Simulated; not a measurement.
Level of theory: DFT PBE, scalar-relativistic, plane waves, PAW, and for the lanthanide a 4f-in-core norm-conserving potential. All cells share a 660 eV cutoff and Γ-centred k meshes spaced at most about 0.3 Å⁻¹ (about 0.25 or finer for metals, 2π included). No spin polarisation.

Formation energies are uncorrected and refer to the elements' standard structures at the same level.

All energies are static (0 K, no zero-point motion). Larger cells and other orderings weren't all tried, so the list isn't exhaustive. These runs have no spin–orbit coupling, which can matter for Sb.

A search for Pr4Sb gave 7 distinct relaxed structures. Coordination counts Pr atoms around Sb (those within 1.25 times the shortest such distance or 1.15 times the sum of covalent radii, 1.27 where that leaves under three). Cells relaxed within their symmetry can be saddle points.

Task: Which structure of Pr4Sb came out lowest?

Result: The one with space group Cmmm (No. 65), reached from: a relaxed cell, shaken at random and relaxed again. It has a = 5.770 Å, b = 14.219 Å, c = 4.354 Å, 35.7 Å³/atom, no gap on the mesh. Around Pr on its first site lie 2 Sb at 3.37 Å, 7 Pr at 3.49–3.69 Å and 2 Pr at 4.35 Å; around Pr on its second site lie 2 Sb at 3.22 Å, 8 Pr at 3.67–3.72 Å and 2 Pr at 4.35 Å; Sb has 8 Pr at 3.22–3.37 Å. Its energy over the elements is −0.32 eV/atom. It lies below the elements, which doesn't yet make it stable against other compounds or structures. An observed structure of this formula, if there is one, may be missing.

```
CELL_PARAMETERS angstrom
2.88493 -7.10970 0.00000
2.88493 7.10970 0.00000
0.00000 0.00000 4.35422
ATOMIC_POSITIONS crystal
Pr 0.37719 0.62281 0.50000
Pr 0.16732 0.83268 0.00000
Pr 0.83268 0.16732 0.00000
Pr 0.62281 0.37719 0.50000
Sb 0.00000 0.00000 0.50000
```

Task: How much higher is the I4/mmm structure with 37.5 Å³/atom and coordination Sb 8 (reached from: random cell)?

Result: 246 meV/atom. It has no gap on its mesh.

Task: How much higher is the P4/mmm structure with 38.5 Å³/atom and coordination Sb 8 (reached from: random cell)?

Result: 295 meV/atom. It has no gap on its mesh.

Some candidate types were left out of the draw beforehand, so a known form may be missing.

The lanthanide is trivalent by construction, without f bands, f moments or other valences. The reference runs of the other elements, and any phases without the lanthanide, used 420 eV, which shifts energies against them by under 10 meV/atom. The lanthanide's reference is the lowest of its hcp, dhcp and fcc cells.
